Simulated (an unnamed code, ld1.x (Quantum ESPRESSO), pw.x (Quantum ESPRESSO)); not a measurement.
beryllium (Be): does the TM potential hold in the solid?

| Item | Value |
| --- | --- |
| Element | beryllium (Be) |
| Generator | ld1.x (Quantum ESPRESSO) 7.5 |
| Type | norm-conserving Troullier–Martins (Kleinman–Bylander form) |
| Functional | PBE |
| Relativity | scalar-relativistic |
| Frozen core | [He] |
| Valence charge | 2 |
| Reference configuration | 2s2 2p0 |
| Partial waves | 2s (bound): rc 1.90 bohr; 2p (bound, empty): rc 3.85 bohr; 3d channel at 0.35 Ry: rc 3.40 bohr |
| Local potential | all-electron potential smoothed inside 1.65 bohr (lloc = -1) |
| Core correction | a·sin(br)/r model core, default radius (core density twice the valence density) |

Atomic tests: cutoffs needed: 10 Ry and 25 Ry (the cutoffs (Ry, on a coarse ladder) from which the occupation-weighted sum of valence levels, in a spherical-Bessel basis at the reference potential, stays within 10 and 1 mRy of its value at 400 Ry); ghost test: no extra level below or beside the all-electron valence levels (s, p, d, f tested) (spherical-Bessel basis up to 400 Ry, 20 bohr box); largest excitation error: -152 meV (all-electron minus pseudo) for 2s0 2p1, out of 5 test configurations.

Crystal test: bcc Be in pw.x 7.5, no spin, 18³ k-points, Fermi–Dirac smearing 0.01 Ry, cutoffs 50/200 Ry. The reference is all-electron LAPW (unnamed code) with the same functional, mesh and smearing; V0 and B0 come from Birch–Murnaghan fits to the pressures at five volumes. Errors are pseudo minus all-electron; Δ is the rms difference of the E(V) curves that follow from these fits, minima aligned, over ±6 % about the mean V0. Mesh and smearing are coarse, so the numbers serve the comparison and aren't converged zero-temperature values; the lattice is a test structure that the element need not adopt.

| V (Å³/atom) | P all-electron (GPa) | P pseudo (GPa) |
| --- | --- | --- |
| 7.430 | 6.89 | -31.40 |
| 7.625 | 3.27 | -31.39 |
| 7.821 | 0.04 | -31.43 |
| 8.017 | -2.85 | -31.44 |
| 8.212 | -5.43 | -31.46 |

All-electron: a0 = 2.501 Å (V0 = 7.82 Å³/atom), B0 = 122.0 GPa.

Pseudopotential: mean pressure error (GPa): -31.81. The pressure does not cross zero within the volumes sampled, so no fit is given. The largest radius (3.85 bohr) exceeds half the bond length (2.05 bohr), so the spheres overlap, which is one possible source of error among others. This is a poor potential for the solid. The pseudo pressure rises with volume over part of the range, a mechanical instability.

Question: At the middle volume, how do free energy and pressure move when the wave cutoff is lowered (ecutrho kept at four times it)?

Answer:

| cutoff (Ry) | shift of F (meV/atom) | shift of P (GPa) |
| --- | --- | --- |
| 22 | +18.1 | -0.09 |
| 30 | +6.1 | -0.16 |
| 40 | +2.3 | -0.06 |

The run at the middle volume (195 k-points, 5 iterations) took about 2.6 s on one core of a shared host (Neoverse-V2, 96 threads, 377 GiB, load 67).
